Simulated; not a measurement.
BaTe in the zincblende structure

Method: PBE, scalar-relativistic; no spin polarisation; PAW, 420 eV, Γ-centred 8×8×8 mesh, 0.05 eV Gaussian smearing; PAW files: the program's generated set soft_2.

```yaml
crystal:
  lattice:
    - [0.00000, 3.91444, 3.91444]
    - [3.91444, 0.00000, 3.91444]
    - [3.91444, 3.91444, 0.00000]
  atoms:
    - { symbol: Ba, position: [0.00000, 0.00000, 0.00000] }
    - { symbol: Te, position: [0.25000, 0.25000, 0.25000] }
```

This is a trial structure: the heavier alkaline earths' oxides and chalcogenides take the rock-salt structure.

The geometry was relaxed with PBE and stays fixed; the gap of the first row includes a band path, the others are on their meshes. A negative pressure means that the level wants a smaller cell.

```tsv
level	k-mesh	gap (eV)	P (GPa)	rough cost (core-min)
PBE	8×8×8	2.57	0.0	–
PBEsol	8×8×8	2.45	-0.9	0.12
r²SCAN	8×8×8, 500 eV	2.94	0.0	0.27
LDA	8×8×8	2.28	-1.5	0.11
PBE with spin–orbit coupling	8×8×8	2.40	0.0	0.7
```

(1) Give the gap and the pressure for HSE06 (4×4×4).

Answer:

(1) Gap 3.31 eV, pressure -0.1 GPa; cost about 50 core-seconds.

**Reading the ladder.**

To first order a pressure P at this geometry moves the equilibrium volume by ΔV/V ≈ P/B0, with B0 = 18.5 GPa from PBE's equation of state: PBEsol −0.86/18.5 = −4.6 %, about 57.2 Å³/atom; LDA −1.52/18.5 = −8.2 %, about 55.1 Å³/atom; HSE06 −0.12/18.5 = −0.7 %, about 59.6 Å³/atom (from 59.98). These are estimates, not relaxations, and those over 6 % overshoot where the cell shrinks, since it stiffens.

The pressures rise from LDA over PBEsol to PBE. The gradient terms favour an uneven density and so weaken the binding; PBEsol's are smaller than PBE's, and LDA has none.

Spin–orbit coupling narrows the gap on the mesh by 0.16 eV: it mixes and splits the levels near the band edges, and the outer parts move into the gap.

HSE06 widens the gap from 2.57 to 3.31 eV (meshes differ): its quarter of short-range exact exchange removes part of the self-interaction that holds occupied states too high in PBE.

Kohn–Sham gaps of semilocal functionals lie under measured ones, often by a third or more.

The hybrid's mesh is coarser. The hybrid's pressure is less tightly converged. Pressures are a third of the stress tensor's trace; costs are rough, on shared cores (Arm Neoverse V2).
